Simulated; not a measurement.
## Be started in the widest void in zincblende BN, 65 atoms, charge +2

All numbers come from an electronic-structure code (PAW, plane waves, no spin–orbit coupling) at the single k point (¼, ¼, ¼) without its symmetry partners. The atoms were relaxed with PBEsol in a fixed cell; other functionals are single points on those atoms unless said otherwise. The valence top and gap of the host come from its small cell on a dense mesh, with the band extrema sought between the mesh points, lined up by the mean potential, PBEsol gap 4.30 eV, HSE06 gap 5.80 eV. The charge correction uses an assumed dielectric constant of 7.1.

Relaxed structure:

```
CELL_PARAMETERS angstrom
7.21159 0.00000 0.00000
0.00000 7.21159 0.00000
0.00000 0.00000 7.21159
ATOMIC_POSITIONS crystal
B 0.99964 0.99946 0.99909
B 0.99796 0.99779 0.49950
B 0.99796 0.49987 0.99742
B 0.99865 0.50222 0.50184
B 0.50004 0.99780 0.99743
B 0.50239 0.99846 0.50184
B 0.50240 0.50222 0.99809
B 0.51337 0.51311 0.51280
B 0.24787 0.24770 0.99786
B 0.23778 0.23758 0.51133
B 0.25014 0.75221 0.99747
B 0.24815 0.75171 0.50185
B 0.75238 0.24996 0.99748
B 0.75189 0.24796 0.50186
B 0.75067 0.75050 0.99929
B 0.75270 0.75253 0.49971
B 0.24787 0.99822 0.24733
B 0.25013 0.99785 0.75183
B 0.23774 0.51172 0.23718
B 0.24815 0.50222 0.75134
B 0.75237 0.99784 0.24959
B 0.75068 0.99966 0.75013
B 0.75190 0.50223 0.24760
B 0.75271 0.50008 0.75216
B 0.99840 0.24769 0.24733
B 0.99802 0.24995 0.75183
B 0.99801 0.75221 0.24959
B 0.99984 0.75050 0.75013
B 0.51187 0.23758 0.23722
B 0.50239 0.24797 0.75135
B 0.50239 0.75171 0.24761
B 0.50026 0.75252 0.75216
N 0.12506 0.12489 0.12452
N 0.12164 0.12148 0.62891
N 0.12163 0.62928 0.12110
N 0.12530 0.62563 0.62527
N 0.62944 0.12147 0.12112
N 0.62580 0.12512 0.62526
N 0.62580 0.62563 0.12476
N 0.62986 0.62970 0.62933
N 0.37526 0.37511 0.12453
N 0.37576 0.37558 0.62528
N 0.37552 0.87529 0.12486
N 0.37558 0.87541 0.62512
N 0.87546 0.37535 0.12486
N 0.87558 0.37541 0.62512
N 0.87549 0.87532 0.12488
N 0.87562 0.87545 0.62514
N 0.37526 0.12490 0.37474
N 0.37552 0.12522 0.87493
N 0.37574 0.62565 0.37521
N 0.37559 0.62548 0.87505
N 0.87546 0.12523 0.37499
N 0.87549 0.12524 0.87496
N 0.87559 0.62548 0.37505
N 0.87561 0.62551 0.87508
N 0.12509 0.37510 0.37474
N 0.12539 0.37535 0.87493
N 0.12539 0.87529 0.37499
N 0.12542 0.87533 0.87495
N 0.62580 0.37559 0.37522
N 0.62566 0.37541 0.87505
N 0.62566 0.87542 0.37505
N 0.62567 0.87545 0.87508
Be 0.37598 0.37589 0.37542
```

Chemical potentials μ are those of reference phases of the elements at zero temperature by the same functional (the usual solids, diamond for C, grey Sn, and the molecules H2, N2, O2, F2, Cl2, Br2 and S8).

| functional | E(defect) − E(host) − Σ nμ + q·E_VBM (eV) | monopole (eV) | alignment (eV) | formation energy at E_F = VBM (eV) | moment (μB) | wall time, shared host |
| --- | --- | --- | --- | --- | --- | --- |
| PBEsol | 1.55 | 1.60 | 0.13 | 3.28 | 0 (no spin) | 19 s on 7 threads of Neoverse-V2 (relaxation) |

**Question.** Estimate the formation energy and moment that HSE06 gives on these atoms.

**Answer.** 1.88 eV at E_F = VBM (0.14 eV before the monopole term 1.60 eV and the alignment 0.14 eV), moment 0 (no spin).

**Question.** How does the monopole term follow by hand for this cubic cell?

**Answer.** q²·α·e²/(4πε₀)/(2εL) with the Madelung constant α = 2.837 and e²/4πε₀ = 14.40 eV·Å: 4 × 2.837 × 14.40 / (2 × 7.1 × 7.212) = 1.60 eV.

All elements are taken at their own reference at once; growth conditions shift these energies, within the limits that competing phases set.

One k point and a cell of this size can leave errors of several tenths of an eV in such numbers.
